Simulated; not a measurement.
## BeF₂: one input, then a changed one

The cell was built from the fluorite type and relaxed in the same program, and has space group Fm-3m; it needn't be a known or the stable phase.

First run: DFT, PBE, all-electron LAPW, scalar-relativistic.

Command: `dft run input.yaml --threads 1 --pin off --max-ram 3072MiB --backend cpu --events-out ev --progress --plain --runs-dir out` The run took 24 s on 1 thread of Intel(R) Xeon(R) Platinum 8259CL CPU @ 2.50GHz (Skylake/Cascade Lake) (shared host), peak memory 0.43 GiB.

```yaml
crystal:
  lattice:
    - [0.0, 2.2851492775, 2.2851492775]
    - [2.2851492775, 0.0, 2.2851492775]
    - [2.2851492775, 2.2851492775, 0.0]
  atoms:
    - { symbol: Be, position: [0.0, 0.0, 0.0] }
    - { symbol: F, position: [0.25, 0.25, 0.25] }
    - { symbol: F, position: [0.75, 0.75, 0.75] }
kpoints:
  mp_grid: { grid: [14, 14, 14] }
  band_path:
    path:
      - [0.0, 0.0, 0.0]
      - [0.5, 0.0, 0.5]
      - [0.625, 0.25, 0.625]
      - [0.375, 0.375, 0.75]
      - [0.0, 0.0, 0.0]
      - [0.5, 0.5, 0.5]
      - [0.5, 0.25, 0.75]
      - [0.5, 0.0, 0.5]
    npoints: 14
scf:
  occupations: { method: fermi_dirac, width: 0.05 }
hamiltonian:
  xc: pbe
  pseudopotentials: { kind: all_electron, lapw: { basis_error: 0.0005 } }
output:
  forces: true
  stress: true
  eigenvalues: true
  populations: true
  dos: { projected: true, de: 0.2, e_range: [-14, 8] }
```

Result: converged; pressure 0.04 GPa; gap on the k mesh 6.13 eV; 7 SCF iterations.

The input is then changed:

```diff
@@ -22,7 +22,8 @@
     npoints: 14
 scf:
-  occupations: { method: fermi_dirac, width: 0.05 }
+  occupations: { method: gaussian, width: 0.005 }
+  n_extra_bands: 32
 hamiltonian:
-  xc: pbe
+  xc: pbesol
   pseudopotentials: { kind: all_electron, lapw: { basis_error: 0.0005 } }
 output:
@@ -31,4 +32,3 @@
   eigenvalues: true
   populations: true
-  dos: { projected: true, de: 0.2, e_range: [-14, 8] }
```

Q: Predict the outcome of the changed run.

A: It converged; pressure -4.80 GPa; gap on the k mesh 6.00 eV; 6 SCF iterations.
